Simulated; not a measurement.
**C started on an In site next to In started in the widest void in zincblende InP, 65 atoms, charge −1**

All numbers come from an electronic-structure code (PAW, plane waves, no spin–orbit coupling) at the single k point (¼, ¼, ¼) without its symmetry partners. The atoms were relaxed with PBEsol in a fixed cell; other functionals are single points on those atoms unless said otherwise. The valence top and gap of the host come from its small cell on a dense mesh, with the band extrema sought between the mesh points, lined up by the mean potential, PBEsol gap 0.57 eV, r²SCAN gap 1.11 eV. The charge correction uses an assumed dielectric constant of 12.5.

Cell: a = 11.756 Å, b = 11.756 Å, c = 11.756 Å, α = 90.00°, β = 90.00°, γ = 90.00°.

Nearest atoms after relaxation, from the placed atom (for vacancies from the middle of the vacant sites): P at 1.83 Å, P at 1.84 Å, P at 1.91 Å, In at 2.31 Å, In at 3.42 Å, In at 3.59 Å.

Chemical potentials μ are those of reference phases of the elements at zero temperature by the same functional (the usual solids, diamond for C, grey Sn, and the molecules H2, N2, O2, F2, Cl2, Br2 and S8).

| functional | E(defect) − E(host) − Σ nμ + q·E_VBM (eV) | monopole (eV) | alignment (eV) | formation energy at E_F = VBM (eV) | moment (μB) | wall time, shared host |
| --- | --- | --- | --- | --- | --- | --- |
| PBEsol | 6.98 | 0.14 | -0.10 | 7.02 | 1.0 | 22 s on NVIDIA GB200 (relaxation) |
| r²SCAN | 7.94 | 0.14 | -0.10 | 7.98 | 1.0 | 8.2 s on NVIDIA GB200 |

Problem. How does the monopole term follow by hand for this cubic cell?

Solution. q²·α·e²/(4πε₀)/(2εL) with the Madelung constant α = 2.837 and e²/4πε₀ = 14.40 eV·Å: 1 × 2.837 × 14.40 / (2 × 12.5 × 11.756) = 0.14 eV.

r²SCAN one-electron levels near the gap (the ten most localised at most), from the host's valence top, not corrected for the charge's images:

| level (eV) | spin | filling | atoms sharing it | element of the atom with most weight |
| --- | --- | --- | --- | --- |
| -0.26 | up | 1.00 | 42.8 | spread |
| -0.25 | down | 1.00 | 42.7 | spread |
| 0.27 | up | 1.00 | 24.4 | spread |
| 0.33 | down | 1.00 | 21.8 | spread |
| 0.42 | up | 1.00 | 19.3 | C |
| 0.55 | down | 1.00 | 18.9 | C |
| 0.92 | up | 1.00 | 18.4 | In |
| 1.27 | down | 0.00 | 17.1 | In |

The charge may sit partly in a band of the host, at the cell's one k point and not at the band edge; then the formation energy is too high and the charge correction doesn't apply as it stands.

All elements are taken at their own reference at once; growth conditions shift these energies, within the limits that competing phases set.

One k point and a cell of this size can leave errors of several tenths of an eV in such numbers.
